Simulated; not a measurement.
# What strain does to SnS2 (CdI2 type)

SnS2 in the CdI2-type structure, relaxed with r2SCAN+rVV10. The symmetry is P-3m1 (No. 164, trigonal); a = 3.661 Å, c = 5.962 Å in the conventional setting, 23.06 Å³ an atom. Around Sn lie 6 S at 2.57 Å; around S lie 3 Sn at 2.57 Å.

The axes x, y and z are those of this cell:
```
CELL_PARAMETERS angstrom
3.66075 0.00000 0.00000
-1.83038 3.17031 0.00000
0.00000 0.00000 5.96178
ATOMIC_POSITIONS crystal
Sn 0.00000 0.00000 0.00000
S 0.33333 0.66667 0.24559
S 0.66667 0.33333 0.75441
```

Unstrained: With PBE the valence top lies at Γ–K (0.23 of the way from Γ) and the conduction bottom at k = (0, 0.464, 0.323), 1.432 eV higher; the smallest vertical gap, at k = (0, -1/2, 1/4), is 1.917 eV. The r2SCAN gap is indirect, 1.750 eV (Γ–K (0.23 of the way from Γ) to k = (0, 0.464, 0.323)), below the direct gap of 2.249 eV at k = (0, -1/2, 1/4). The HSE06 gap is indirect, 2.315 eV (Γ–K (0.23 of the way from Γ) to k = (0, 0.464, 0.323)), below the direct gap of 2.766 eV at k = (0, -1/2, 1/4). Meshes: PBE 12×12×4, r2SCAN 12×12×4, HSE06 6×6×4. Strains are changes of length per length, and xy shears are angles. After each strain the atoms were relaxed again with r2SCAN+rVV10 within the symmetry that the strain leaves, so tilts or polar shifts that break it weren't tested; points keep the names that they have in the unstrained zone. (Simulation; spin polarisation is off.)

Changes of the least gap in eV (an overlap counts as a negative gap):
```csv
strain,volume change (%),space group,PBE,r2SCAN,HSE06
isotropic -5.0 % on every length,-14.3,P-3m1,-0.150,-0.114,-0.204
"xy shear, engineering strain (angle) +3.0 %",0.0,P-1,-0.144,-0.152,-0.159
uniaxial +0.5 % along z,+0.5,P-3m1,+0.023,+0.024,+0.023
"epitaxial +5.0 % in the xy plane, free normal strain -4.62 %",+5.2,P-3m1,-0.765,-0.726,-0.804
```

Isotropic -5.0 % on every length. HSE06: the gap goes from 2.315 to 2.111 eV (-0.204 eV); the edges go from Γ–K (0.23) → (0, 0.464, 0.323) to (0, 0.133, -0.164) → (0, 0.445, 0.344). Stress change with PBE, compression positive: xx +12.46, yy +12.46, zz +5.73 GPa.

Xy shear, engineering strain (angle) +3.0 %. HSE06: the gap goes from 2.315 to 2.156 eV (-0.159 eV); the edges go from Γ–K (0.23) → (0, 0.464, 0.323) to (0.083, 0.083, 0.005) → (0.464, -0.464, 0.307). Stress change with PBE, compression positive: xx +0.01, yy +0.11, zz -0.02, xy -1.40, xz +0.10 GPa.

Uniaxial +0.5 % along z, other directions held. HSE06: the gap goes from 2.315 to 2.338 eV (+0.023 eV); the edges go from Γ–K (0.23) → (0, 0.464, 0.323) to Γ–K (0.27) → (0, 0.464, 0.326). Stress change with PBE, compression positive: xx -0.08, yy -0.08, zz -0.16 GPa.

Epitaxial +5.0 % in the xy plane, free normal strain -4.62 %. HSE06: the gap goes from 2.315 to 1.511 eV (-0.804 eV); it turns from indirect (Γ–K (0.23) → (0, 0.464, 0.323)) to direct (Γ). Stress change with PBE, compression positive: xx -6.32, yy -6.32, zz -0.60 GPa.

Spin-orbit coupling is left out, which matters wherever the heavy atoms make up the band edges.

Where an edge lies off the special points, it is a point of the mesh or the k point where a search put PBE's edge or least direct gap, reused for the other functionals, whose own edges may lie a little apart.

Coordinates of k points refer to the reciprocal vectors of the primitive cell of the runs.

The meshes of the hybrids are coarse, so their gaps aren't converged to the digits shown.

Wall time of the runs with 3 atoms in the input: PBE single point (5 runs), 1.6 to 5.2 s each; r2SCAN single point (5 runs), 3.2 to 10 s each; HSE06 single point (5 runs), 51 s to 1.8 min each. They ran on 4 threads of Intel Xeon at 2.7 GHz. Launch command: `dft run input.yaml --threads 4 --pin off --max-ram 4608MiB --backend cpu --events-out ev --progress --plain --runs-dir out`. Each time covers all that its run computed. The hosts were shared, so the times are rough. The program was a development build.
